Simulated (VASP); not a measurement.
# WS₂: transport in the constant relaxation-time approximation

WS₂, P6_3/mmc (no. 194), 6 atoms in the cell. PBE, Boltzmann transport, constant relaxation time; PAW potentials W_sv, S (PBE set).

Dense mesh (KPOINTS_ELPH): 42 × 42 × 10.

## Input

INCAR:
```
SYSTEM = WS2
PREC     = Accurate       ! precision mode
ENCUT    = 420            ! plane-wave cutoff, eV
EDIFF    = 1E-8           ! SCF threshold, eV
LREAL    = .FALSE.        ! projectors in reciprocal space
LASPH    = .TRUE.         ! aspherical terms in the spheres
LWAVE    = .FALSE.        ! write WAVECAR
LCHARG   = .FALSE.        ! write CHGCAR
ALGO     = Normal         ! electronic algorithm
NELM     = 100            ! most SCF steps
ISMEAR   = 0              ! smearing method
SIGMA    = 0.01           ! smearing width, eV
EFERMI   = MIDGAP       
GGA      = PE             ! functional
ELPH_MODE= TRANSPORT    
ELPH_SCATTERING_APPROX= CRTA         
TRANSPORT_RELAXATION_TIME= 1E-14        
ELPH_ISMEAR= -24          
ELPH_SELFEN_TEMPS= 200 300 400 600 800
ELPH_SELFEN_CARRIER_DEN= -1e20 -1e19 -1e18 -1e17 1e17 1e18 1e19 1e20
TRANSPORT_NEDOS= 5001         
ELPH_FERMI_NEDOS= 5001         
KPAR     = 4            
ELPH_NBANDS= 42            
```

KPOINTS:
```
Automatic mesh
0
Gamma
  13 13 3
  0 0 0
```

KPOINTS_ELPH:
```
Automatic mesh
0
Gamma
  42 42 10
  0 0 0
```

POSCAR:
```
WS2
1.0
    3.1800000000      0.0000000000      0.0000000000
   -1.5900000000      2.7539607840      0.0000000000
    0.0000000000      0.0000000000     12.5000000000
W S
2 4
Direct
    0.6666666667      0.3333333333      0.7500000000
    0.3333333333      0.6666666667      0.2500000000
    0.6666666667      0.3333333333      0.3750000000
    0.3333333333      0.6666666667      0.8750000000
    0.6666666667      0.3333333333      0.1250000000
    0.3333333333      0.6666666667      0.6250000000
```

Commands:
```
cat potpaw_PBE.64/W_sv/POTCAR potpaw_PBE.64/S/POTCAR > POTCAR
mpirun -np 4 vasp_std > vasp.out
```

## Result

- Electron mobility at 300 K (cm^2/(V s)): 34
- Hole mobility at 300 K (cm^2/(V s)): 31
- Electrons less holes for that mobility (10^18 cm^-3): 0.10
- Holes less electrons for that mobility (10^18 cm^-3): 0.10
- Seebeck coefficient under electron doping at 300 K (uV/K): -769
- Seebeck coefficient under hole doping at 300 K (uV/K): 634

Transport by carrier density, chemical potential or approximation:

| approximation | T (K) | electrons less holes (cm^-3) | conductivity (S/m) | mobility (cm^2/(V s)) | Seebeck (uV/K) |
|---|---|---|---|---|---|
| CRTA | 300 | -1.00e+20 | 4.44e+04 | 27.7 | 90.2 |
| CRTA | 300 | -1.00e+19 | 4.89e+03 | 30.5 | 244.9 |
| CRTA | 300 | -1.00e+18 | 502 | 31.3 | 436.4 |
| CRTA | 300 | -1.00e+17 | 50.4 | 31.4 | 634.0 |
| CRTA | 300 | 1.00e+17 | 54.5 | 34 | -768.7 |
| CRTA | 300 | 1.00e+18 | 544 | 34 | -570.6 |
| CRTA | 300 | 1.00e+19 | 5.4e+03 | 33.7 | -374.3 |
| CRTA | 300 | 1.00e+20 | 5.13e+04 | 32 | -193.9 |

Limits: Conductivity, mobility and heat conductivity scale with the typed relaxation time, here the same at all temperatures, so the change of scattering with temperature is missing; runs without spin-orbit coupling miss its shifts and splittings of the bands, which are large with heavy elements; mobilities and Seebeck coefficients hold at a net 1e+17 electrons or 1e+17 holes per cm3, the lowest densities typed.

VASP 6.6.1 took 372 s on 4 cores (Intel Xeon 6975P-C (Granite Rapids)), a shared host.
